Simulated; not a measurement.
A relaxation computed with an electronic-structure code, from input to last step.

```yaml
crystal:
  lattice:
    - [4.8508447696, 0.0, 0.0]
    - [0.0, 4.8508447696, 0.0]
    - [0.0, 0.0, 4.8508447696]
  atoms:
    - { symbol: Ti, position: [0.0, 0.0, 0.0] }
    - { symbol: Ti, position: [0.5, 0.5, 0.5] }
    - { symbol: Rh, position: [0.0, 0.5, 0.25] }
    - { symbol: Rh, position: [0.0, 0.5, 0.75] }
    - { symbol: Rh, position: [0.25, 0.0, 0.5] }
    - { symbol: Rh, position: [0.75, 0.0, 0.5] }
    - { symbol: Rh, position: [0.5, 0.75, 0.0] }
    - { symbol: Rh, position: [0.5, 0.25, 0.0] }
basis:
  ecutwfc: 420
kpoints:
  mp_grid: { grid: [4, 4, 4] }
hamiltonian:
  xc: pbe
scf:
  occupations: { method: gaussian, width: 0.1 }
  lower_state_search: "off"
output:
  forces: true
  stress: true
  eigenvalues: true
relax:
  adjacent_minimum: "off"
  f_tol: 0.04
  max_steps: 70
  cell: { stress_tol: 0.4 }
```

```bash
dft run input.yaml --threads 1 --pin off --max-ram 2560MiB --backend cpu --events-out ev --progress --plain --runs-dir out
```

Computed with DFT PBE, scalar-relativistic, plane waves, PAW.

Of 5 frames 5 are shown, positions in Å and forces in eV/Å; the SCF threshold varies from step to step. Steps run on the plane waves of an earlier cell, with a Pulay correction in the pressure. The basis is chosen afresh for the last frame, the zero of the energies, and at times for earlier ones too; energy and pressure step there, also at an unchanged geometry.

```xyz
8
Lattice="4.8508 0.0000 0.0000 0.0000 4.8508 0.0000 0.0000 0.0000 4.8508" Properties=species:S:1:pos:R:3:forces:R:3 pbc="T T T" step=1 free_energy_over_end_meV_per_atom=16.57 pressure_GPa=9.33
Ti    0.0000    0.0000    0.0000    0.0000    0.0000    0.0000
Ti    2.4254    2.4254    2.4254    0.0000    0.0000    0.0000
Rh    0.0000    2.4254    1.2127    0.0000    0.0000    0.0000
Rh    0.0000    2.4254    3.6381    0.0000    0.0000    0.0000
Rh    1.2127    0.0000    2.4254    0.0000    0.0000    0.0000
Rh    3.6381    0.0000    2.4254    0.0000    0.0000    0.0000
Rh    2.4254    3.6381    0.0000    0.0000    0.0000    0.0000
Rh    2.4254    1.2127    0.0000    0.0000    0.0000    0.0000
8
Lattice="4.9687 0.0000 0.0000 0.0000 4.9687 0.0000 0.0000 0.0000 4.9687" Properties=species:S:1:pos:R:3:forces:R:3 pbc="T T T" step=2 free_energy_over_end_meV_per_atom=9.75 pressure_GPa=-6.04
Ti    0.0000    0.0000    0.0000    0.0000    0.0000    0.0000
Ti    2.4843    2.4843    2.4843    0.0000    0.0000    0.0000
Rh    0.0000    2.4843    1.2422    0.0000    0.0000    0.0000
Rh    0.0000    2.4843    3.7265    0.0000    0.0000    0.0000
Rh    1.2422    0.0000    2.4843    0.0000    0.0000    0.0000
Rh    3.7265    0.0000    2.4843    0.0000    0.0000    0.0000
Rh    2.4843    3.7265    0.0000    0.0000    0.0000    0.0000
Rh    2.4843    1.2422    0.0000    0.0000    0.0000    0.0000
8
Lattice="4.9210 0.0000 0.0000 0.0000 4.9210 0.0000 0.0000 0.0000 4.9210" Properties=species:S:1:pos:R:3:forces:R:3 pbc="T T T" step=3 free_energy_over_end_meV_per_atom=0.39 pressure_GPa=-0.49
Ti    0.0000    0.0000    0.0000    0.0000    0.0000    0.0000
Ti    2.4605    2.4605    2.4605    0.0000    0.0000    0.0000
Rh    0.0000    2.4605    1.2303    0.0000    0.0000    0.0000
Rh    0.0000    2.4605    3.6908    0.0000    0.0000    0.0000
Rh    1.2303    0.0000    2.4605    0.0000    0.0000    0.0000
Rh    3.6908    0.0000    2.4605    0.0000    0.0000    0.0000
Rh    2.4605    3.6908    0.0000    0.0000    0.0000    0.0000
Rh    2.4605    1.2303    0.0000    0.0000    0.0000    0.0000
8
Lattice="4.9169 0.0000 0.0000 0.0000 4.9169 0.0000 0.0000 0.0000 4.9169" Properties=species:S:1:pos:R:3:forces:R:3 pbc="T T T" step=4 free_energy_over_end_meV_per_atom=0.31 pressure_GPa=0.03
Ti    0.0000    0.0000    0.0000    0.0000    0.0000    0.0000
Ti    2.4584    2.4584    2.4584    0.0000    0.0000    0.0000
Rh    0.0000    2.4584    1.2292    0.0000    0.0000    0.0000
Rh    0.0000    2.4584    3.6877    0.0000    0.0000    0.0000
Rh    1.2292    0.0000    2.4584    0.0000    0.0000    0.0000
Rh    3.6877    0.0000    2.4584    0.0000    0.0000    0.0000
Rh    2.4584    3.6877    0.0000    0.0000    0.0000    0.0000
Rh    2.4584    1.2292    0.0000    0.0000    0.0000    0.0000
8
Lattice="4.9169 0.0000 0.0000 0.0000 4.9169 0.0000 0.0000 0.0000 4.9169" Properties=species:S:1:pos:R:3:forces:R:3 pbc="T T T" step=5 free_energy_over_end_meV_per_atom=0.00 pressure_GPa=0.02
Ti    0.0000    0.0000    0.0000    0.0000    0.0000    0.0000
Ti    2.4584    2.4584    2.4584    0.0000    0.0000    0.0000
Rh    0.0000    2.4584    1.2292    0.0000    0.0000    0.0000
Rh    0.0000    2.4584    3.6877    0.0000    0.0000    0.0000
Rh    1.2292    0.0000    2.4584    0.0000    0.0000    0.0000
Rh    3.6877    0.0000    2.4584    0.0000    0.0000    0.0000
Rh    2.4584    3.6877    0.0000    0.0000    0.0000    0.0000
Rh    2.4584    1.2292    0.0000    0.0000    0.0000    0.0000
```

The start puts this composition into another compound's structure type, which needn't suit it. At the end the space group is Pm-3n (tolerance 0.05 Å).

It took 23 s on 1 thread of Arm Neoverse V2, with other jobs on the host, peak memory 0.42 GiB.

The k mesh is coarse. Spin polarisation was left out, and a magnetic state may lie lower.